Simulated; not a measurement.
Consider a crystal of Al₃N in space group P3m1 (No. 156), with Al on 1b, 1a, 1a, 1b, 1c and 1b; N on 1a and 1b. The guess for Al₃N was proposed by analogy with related compounds.

All numbers below come from an electronic-structure code, DFT PBE, scalar-relativistic, plane waves, PAW. Cutoff 420 eV, Γ-centred mesh, Gaussian smearing, no spin polarisation.

Formation energies are uncorrected and refer to the elements' standard structures at the same level (N₂ as a molecule).

Q: Predict the relaxed structure.

A:

Space group P3m1 (No. 156). a = 3.035 Å, b = 3.035 Å, c = 14.330 Å, α = 90.00°, β = 90.00°, γ = 120.00°
| atom | site | symmetry | x | y | z |
| --- | --- | --- | --- | --- | --- |
| Al | 1b | 3m. | 0.3333 | 0.6667 | 0.1840 |
| Al | 1a | 3m. | 0.0000 | 0.0000 | 0.0024 |
| Al | 1a | 3m. | 0.0000 | 0.0000 | 0.3628 |
| Al | 1b | 3m. | 0.3333 | 0.6667 | 0.5144 |
| Al | 1c | 3m. | 0.6667 | 0.3333 | 0.6753 |
| Al | 1b | 3m. | 0.3333 | 0.6667 | 0.8316 |
| N | 1a | 3m. | 0.0000 | 0.0000 | 0.2285 |
| N | 1b | 3m. | 0.3333 | 0.6667 | 0.0510 |

Al on its first site has 4 N at 1.86–1.91 Å; Al on its second site has 3 N at 1.89 Å and 12 Al at 3.01–3.14 Å; Al on its third site has 1 N at 1.92 Å and 3 Al at 2.79 Å; around N on its first site lie 4 Al at 1.86–1.92 Å; 4 more sites not described. Another local minimum with the same sites may exist.

Q: Where does its energy lie, and is it a metal?

A: The energy over the elements is −0.51 eV/atom and the gap on the 12×12×2 mesh of the 8-atom cell is 0 eV (a metal). A negative formation energy is needed for stability but isn't enough: competing phases decide.

The last run used Gaussian smearing of 0.10 eV. A later test with randomly moved atoms led to a structure 9 meV/atom lower, so this end is a saddle point or a shallow minimum.

Wall time of the runs with 8 atoms in the input, where recorded: PBE single point (2 runs), 16 to 17 s each; PBE cell relaxation (2 runs), 21 to 56 s each. They ran on one thread of Intel Xeon at 2.7 GHz. Launch command: `dft run input.yaml --threads 1 --pin off --max-ram 2560MiB --backend cpu --events-out ev --progress --plain --runs-dir out`. The times give a sense of scale, and aren't a controlled comparison. The hosts were shared, and the program was a development build.
